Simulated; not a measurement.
A free-standing honeycomb monolayer of SnTe, relaxed with r2SCAN. In-plane lattice: a = 4.155 Å, b = 4.155 Å, γ = 120.0°; thickness between the outer nuclei 1.67 Å. Sn has 3 Te at 2.92 Å; Te has 3 Sn at 2.92 Å.

```
CELL_PARAMETERS angstrom
4.15507 0.00000 0.00000
-2.07754 3.59840 0.00000
0.00000 0.00000 27.15935
ATOMIC_POSITIONS crystal
Sn 0.33333 0.66667 0.27124
Te 0.66667 0.33333 0.33260
```
Two periodic directions, a and b.

3 runs of the program on this cell differ in the functional (and in the settings that go with it). Levels are in eV from each run's valence top; v1 is the last filled band, c1 the first empty one.

Run A, mean stress 0.0 N/m (compression positive):

| point | v4 | v3 | v2 | v1 | c1 | c2 |
| --- | --- | --- | --- | --- | --- | --- |
| Γ | -5.55 | -0.18 | 0.00 | 0.00 | 2.66 | 4.08 |
| M | -6.35 | -2.48 | -1.27 | -0.89 | 2.49 | 3.49 |
| K | -6.34 | -3.03 | -1.76 | -0.87 | 2.39 | 4.24 |

Run B, mean stress -0.1 N/m (compression positive):

| point | v4 | v3 | v2 | v1 | c1 | c2 |
| --- | --- | --- | --- | --- | --- | --- |
| Γ | -5.93 | -0.21 | 0.00 | 0.00 | 2.88 | 4.54 |
| M | -6.78 | -2.65 | -1.34 | -0.95 | 2.75 | 3.80 |
| K | -6.76 | -3.24 | -1.89 | -0.93 | 2.69 | 4.57 |

Run C, mean stress -0.4 N/m (compression positive):

| point | v4 | v3 | v2 | v1 | c1 | c2 |
| --- | --- | --- | --- | --- | --- | --- |
| Γ | -6.12 | -0.23 | 0.00 | 0.00 | 3.81 | 5.40 |
| M | -6.99 | -2.75 | -1.40 | -0.99 | 3.62 | 4.68 |
| K | -6.97 | -3.36 | -1.97 | -0.97 | 3.52 | 5.49 |

Q: Match the runs to r2SCAN, HSE06, r2SCAN0.

A: A is r2SCAN, B is HSE06, C is r2SCAN0. In order of the gap: r2SCAN 2.26, HSE06 2.53, r2SCAN0 3.37 eV.

Values at 0 K without nuclear motion; spin polarisation is off, and the phase may be a hypothetical one.

No spin-orbit coupling is included; it can move band edges with weight on the heavy atoms by tenths of an eV.

The stress of a hybrid is loosely converged in these runs.

The meshes of the hybrids are coarse, so their gaps aren't converged to the digits shown.

Run times: 6 timed runs behind this (inputs of 2 atoms) took 10 to 50 s of wall time each (median 14 s), on 2 threads of AMD EPYC 7R13 (Zen 3), plus one NVIDIA H100 GPU for 4 of the runs. Among them: r2SCAN relaxation, 10 s on one NVIDIA H100 GPU, with 2 threads; r2SCAN single point, 17 s on 2 threads; r2SCAN0 single point, 41 s on one NVIDIA H100 GPU, with 2 threads; HSE06 single point, 50 s on one NVIDIA H100 GPU, with 2 threads. The times give a sense of scale, and aren't a controlled comparison. The hosts were shared, and the program was a development build.
